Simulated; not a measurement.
Input

```yaml
crystal:
  lattice:
    - [-2.1184852581, 2.1184852581, 2.1184852581]
    - [2.1184852581, -2.1184852581, 2.1184852581]
    - [2.1184852581, 2.1184852581, -2.1184852581]
  atoms:
    - { symbol: Eu, position: [0.0, 0.0, 0.0], spin: 6.987 }
hamiltonian:
  xc: pbesol
  pseudopotentials:
    kind: paw
    paw:
      Eu: "pseudopotentials/Eu.paw"
basis:
  ecutwfc: 420
  fft_grid_basis: typed
kpoints:
  mp_grid: { grid: [14, 14, 14], shift: [0, 0, 0] }
magnetization:
  spin_polarized: true
scf:
  occupations: { method: fermi_dirac, width: 0.05 }
```

and its output:

```
Warning: the record states the generating functional pbe (its physics header spells it `PBE`), which answers neither for hamiltonian.xc's functional nor for the pbesol family's — results may be inconsistent (PPs are generated against a specific XC)
Engine: dft, aarch64-unknown-linux-gnu
Pseudopotentials: kind: paw
Pseudopotential: Eu, paw, valence charge 17, recommended cutoff 420 eV (normal) 
Functional definition: PBEsol
  exchange = pbesol_x
  correlation = pbesol_c
Crystal: 1 atoms, lattice volume = 38.031 Å³
Basis set: ecut = 420 eV, 767 PW (Γ)
Bands: 16, of which v1, the nominal top of the filled ones, is band 9 counted from 1 (8 counted from 0)
Symmetry: 48 space group operations
Space group: Im-3m (ITA 229), of the structure as read, at distance tolerance 3.4e-5 Å
Magnetic group: BNS 229.140 (UNI 1642), of the structure as read, at distance tolerance 3.4e-5 Å
k-points: 104 of 2744
Non-local potential: Eu, projectors of the file, l = 0: 3, l = 1: 2, l = 2: 2, l = 3: 3
PAW form: soft (Blöchl's): semilocal exchange-correlation on the pseudo side does not see the compensation charge
PAW frozen core: Eu, regenerated for the run's functional, and the local potential with it (the file was generated under x = pbe(κ = 0.804, μ = 0.2195149727645171), c = pbe(β = 0.06672455060314922))
PAW one-centre angular grid: Eu, 590 points (default); XC on 64 Gauss nodes
Initial density: superposition of atomic densities (chi_scale 0.1, normalization cell)
Starting moments: Σ|m| = 6.987 μB on 1 of 1 site
Initial wavefunctions: pseudopotential atomic-orbital guess
Functional: x = pbesol(κ = 0.804, μ = 0.12345679012345678), c = pbesol(β = 0.046)
iter 1 solved again at ethr=9.62e-4 eV; its pass at ethr=3.10e-3 eV (dr2=1.63e-1 eV) is discarded
SCF iter   1: F=—  HF=-8663.659221 eV  |F-HF|=—  |Δ(HF+E_count)|=         —  Δρ=4.19e-2 (↑4.19e-2 ↓2.03e-2)  dr2=1.64e-1  dr2_m=3.23e-1  M=7.091 μB ∫|m|=7.091 μB  β_m=0.30  ethr=9.62e-4  ⟨swp⟩=1.0  Hψ=19639  notcnv=0
Mixer restart at iter 1: flushing history
spin=Collinear: Kerker preconditioning applied to the charge; magnetization (m = ρ↑ − ρ↓) channel mixes plain (no charge-response kernel on spin).
SCF iter   2: F=—  HF=-8663.876490 eV  |F-HF|=—  |Δ(HF+E_count)|=   2.17e-1  Δρ=2.71e-2 (↑2.71e-2 ↓1.43e-2)  dr2=5.68e-2  dr2_m=1.43e-1  M=7.087 μB ∫|m|=7.087 μB  β_m=0.49  ethr=9.62e-4  ⟨swp⟩=3.0  Hψ=6746  notcnv=0
SCF iter   3: F=—  HF=-8664.176060 eV  |F-HF|=—  |Δ(HF+E_count)|=   3.00e-1  Δρ=1.57e-2 (↑1.57e-2 ↓3.91e-3)  dr2=4.91e-2  dr2_m=3.11e-2  M=7.125 μB ∫|m|=7.125 μB  β_m=0.70  ethr=3.34e-4  ⟨swp⟩=2.8  Hψ=8027  notcnv=0
SCF iter   4: F=—  HF=-8664.368600 eV  |F-HF|=—  |Δ(HF+E_count)|=   1.93e-1  Δρ=6.89e-3 (↑6.89e-3 ↓2.51e-3)  dr2=3.23e-2  dr2_m=2.61e-3  M=7.183 μB ∫|m|=7.183 μB  β_m=0.85  ethr=2.89e-4  ⟨swp⟩=3.2  Hψ=7968  notcnv=0
SCF iter   5: F=—  HF=-8664.411312 eV  |F-HF|=—  |Δ(HF+E_count)|=   4.27e-2  Δρ=9.16e-4 (↑9.15e-4 ↓9.16e-4)  dr2=1.55e-3  dr2_m=3.19e-5  M=7.222 μB ∫|m|=7.222 μB  β_m=0.93  ethr=1.90e-4  ⟨swp⟩=3.4  Hψ=9009  notcnv=0
SCF iter   6: F=—  HF=-8664.411450 eV  |F-HF|=—  |Δ(HF+E_count)|=   1.38e-4  Δρ=9.26e-4 (↑9.26e-4 ↓2.66e-4)  dr2=4.59e-4  dr2_m=8.32e-5  M=7.215 μB ∫|m|=7.215 μB  β_m=0.96  ethr=9.13e-6  ⟨swp⟩=2.0  Hψ=6690  notcnv=0  defer=4
SCF iter   7: F=—  HF=-8664.411718 eV  |F-HF|=—  |Δ(HF+E_count)|=   2.68e-4  Δρ=6.86e-5 (↑6.86e-5 ↓5.34e-5)  dr2=3.39e-6  dr2_m=5.52e-7  M=7.219 μB ∫|m|=7.219 μB  β_m=0.98  ethr=2.70e-6  ⟨swp⟩=2.0  Hψ=6134  notcnv=0  defer=4
SCF iter   8: F=—  HF=-8664.411724 eV  |F-HF|=—  |Δ(HF+E_count)|=   6.15e-6  Δρ=2.42e-5 (↑2.42e-5 ↓1.40e-5)  dr2=2.27e-7  dr2_m=7.46e-8  M=7.220 μB ∫|m|=7.220 μB  β_m=0.99  ethr=1.99e-8  ⟨swp⟩=2.1  Hψ=5211  notcnv=0  defer=3
SCF iter   9: F=—  HF=-8664.411725 eV  |F-HF|=—  |Δ(HF+E_count)|=   8.95e-7  Δρ=1.08e-5 (↑1.08e-5 ↓3.97e-6)  dr2=3.68e-8  dr2_m=1.27e-8  M=7.220 μB ∫|m|=7.220 μB  β_m=1.00  ethr=1.34e-9  ⟨swp⟩=2.0  Hψ=5130  notcnv=0  defer=3
SCF iter  10: F=—  HF=-8664.411725 eV  |F-HF|=—  |Δ(HF+E_count)|=   8.39e-8  Δρ=5.08e-6 (↑5.08e-6 ↓1.57e-6)  dr2=7.93e-9  dr2_m=2.84e-9  M=7.220 μB ∫|m|=7.220 μB  β_m=1.00  ethr=2.16e-10  ⟨swp⟩=2.1  Hψ=5158  notcnv=0  defer=3
SCF iter  11: F=-8664.411725 eV  HF=-8664.411725 eV  |F-HF|=1.22e-8  |Δ(HF+E_count)|=   1.80e-8  Δρ=6.18e-6 (↑6.18e-6 ↓7.48e-7)  dr2=1.26e-8  dr2_m=3.43e-9  M=7.221 μB ∫|m|=7.221 μB  ethr=4.66e-11  ⟨swp⟩=1.0  Hψ=9265  notcnv=0
SCF 1 converged in 11 iterations: F = -8664.411725 eV  dr2 = 1.26e-8
SCF converged after 11 iterations
Magnetization: 7.2206 μB (12.1103 up, 4.8897 down)
Absolute magnetization: 7.2206 μB (∫|ρ↑−ρ↓|)
Spin contamination: 0.0044 ħ² per cell (⟨S²⟩ above its minimum at these occupations)
Per-site moments (μB) at R_I (Å): [(6.970226227269178, 1.5135961921223826)]
Free energy (F): -8664.411725 eV
Harris-Foulkes:  -8664.411725 eV  (|F-HF|=1.22e-8)
Internal energy: -8664.400198 eV  (E = F + TS)
E sigma→0 (E₀):  -8664.405962 eV
Entropy (-TS):   -0.011527 eV (-11.527 meV/atom)
Fermi energy:    10.140028 eV
--- Per-component energies (eV) ---
  E_band       = -27.794817
  E_kinetic    = 352.357268
  E_local      = -2054.643034  (includes V_loc(G=0)·N_el)
  E_nonlocal   = 473.835073
  E_hartree    = 812.643521
  E_xc         = -175.829371
  E_vxc        = -202.201320  (∫ρ·V_xc dr)
  E_paw        = -6286.146515  (= ΣΔE_a)
  E_vpaw       = -222.423560  (= ΣTr[D̂ρ^β])
  E_aug_tail   = -0.000000  (compensation charges beyond the density's cutoff)
  E_ewald      = -1787.203971
  E_core_change = 0.586831  (= ΣΔE_core)
  E_smearing   = -0.011527  (= −TS)
  E_closure    = -0.000000  (closes the sum)
  Σ components = -8664.411725   (vs F -8664.411725, Δ=0.00e0)
```

With an open f shell the SCF can settle in more than one state.

Cost: the run behind this needed 5.2 s of wall time on 4 threads (processor not recorded). The program was a development build.
